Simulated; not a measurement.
**Equation of state of iron, omega (AlB2-type)**

Method: DFT, PBE, plane waves (420 eV) with PAW, scalar-relativistic.

The cell is scaled uniformly from the relaxed one, with fractional coordinates and shape fixed. Energies are extrapolated to zero smearing, pressures are those at the given smearing. Magnetic state: spin not included. It is not the lowest magnetic state of this structure.

```tsv
V (Å³/atom)	E − E₀ (meV/atom)	P (GPa)
9.174	158.0	46.97
9.591	63.3	27.68
10.008	13.7	12.28
10.425	0.0	-0.02
10.842	15.1	-9.85
11.259	53.0	-17.69
11.676	109.3	-23.92
```

(1) Fit a third-order Birch-Murnaghan equation.

Answers

(1) V₀ = 10.40 Å³/atom, B₀ = 277 GPa, B₀′ = 4.6.

Run times: 7 timed runs behind this (PBE equation of state; inputs of 3 atoms) needed 13 to 16 s of wall time each (median 15 s), on one thread (processor not recorded). The program was a development build.
